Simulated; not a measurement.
## Ionic part of the dielectric constant of Cs₂Se at 1.2 GPa, mode by mode

All numbers below come from DFT LDA, scalar-relativistic, plane waves, PAW. Cutoff 420 eV, 6×6×6 k-points (Γ-centred), fixed occupations. No spin polarisation. Phonons by linear response, acoustic sum rule imposed.

Symmetry: Fm-3m, No. 225, cubic system. Conventional cell: a = 7.960 Å, b = 7.960 Å, c = 7.960 Å, α = 90.00°, β = 90.00°, γ = 90.00°. Around Se (site symmetry m-3m) lie 8 Cs at 3.45 Å. Cs (site symmetry -43m) is surrounded by 4 Se at 3.45 Å.

The cell is the ideal cubic antifluorite prototype; whether it is the stable structure of this composition wasn't checked. Spin–orbit coupling is left out, which matters for heavy elements.

The primitive cell has V = 126.09 Å³ and ε∞,xx = 4.044. Each polar mode adds Δε = (4.92064×10⁷/V)·S/ν² along x, with S its oscillator strength in e²/amu, ν in cm⁻¹ and V in Å³.

Question: From these modes, find each Δε and ε0,xx.
| ν (cm⁻¹) | S_xx (e²/amu) |
| --- | --- |
| 112.8 | 0.07166 |

Answer:
```csv
ν (cm⁻¹),Δε
112.8,2.20
```

The sum is 2.199, so ε0,xx = 6.24; the run's tensor has 6.24.

Question: Where do the longitudinal modes lie for a wave vector along x?

Answer: At 140 cm⁻¹. The Lyddane–Sachs–Teller product Π(ν_LO/ν_TO)² = 1.54 matches ε0/ε∞ = 1.54.

Time and hardware: the LDA phonon run behind this needed 4.1 min (wall time) on one thread (processor not recorded). Launch command: `dft run input.yaml --threads 1 --pin off --max-ram 1228MiB --backend cpu --events-out ev --progress --plain --runs-dir out`. The program was a development build.
